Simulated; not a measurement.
Input and command of a calculation (plane waves; scalar-relativistic PAW potentials unless the input names others):

```yaml
crystal:
  lattice:
    - [1.7840236338, 1.0300065252, 9.8761696796]
    - [-1.7840236338, 1.0300065252, 9.8761696796]
    - [0.0, -2.0600130504, 9.8761696796]
  atoms:
    - { symbol: Ga, position: [0.3911618218, 0.3911618218, 0.3911618218] }
    - { symbol: Ga, position: [0.6088381782, 0.6088381782, 0.6088381782] }
    - { symbol: S, position: [0.0, 0.0, 0.0] }
    - { symbol: S, position: [0.2367690721, 0.2367690721, 0.2367690721] }
    - { symbol: S, position: [0.7632309279, 0.7632309279, 0.7632309279] }
basis:
  ecutwfc: "30 meV"
kpoints:
  mp_grid: { grid: [12, 12, 12] }
hamiltonian:
  xc: pbe
scf:
  occupations: { method: gaussian, width: 0.02 }
  max_iter: 50
output:
  forces: true
  eigenvalues: true
  stress: true
```

```bash
dft run input.yaml --threads 1 --pin off --max-ram 2560MiB --backend cpu --events-out ev --progress --plain --runs-dir out
```

Question: Will this input run?

Answer: The program refuses it, because of a cutoff in the wrong unit (basis.ecutwfc: 420 → "30 meV"). With the sound run's settings it is accepted.

Abridged log:
```
Error: inconsistent input (basis.ecutwfc, kpoints): the smallest per-k basis holds n_pw = 0 plane waves (k-point 1, counted from 0 among those solved) but the deck needs at least 23 band(s) per channel, and no run solves more bands than the smallest per-k basis has plane waves; raise basis.ecutwfc until the smallest per-k basis, which caps the automatic band count, holds at least 23 plane waves
```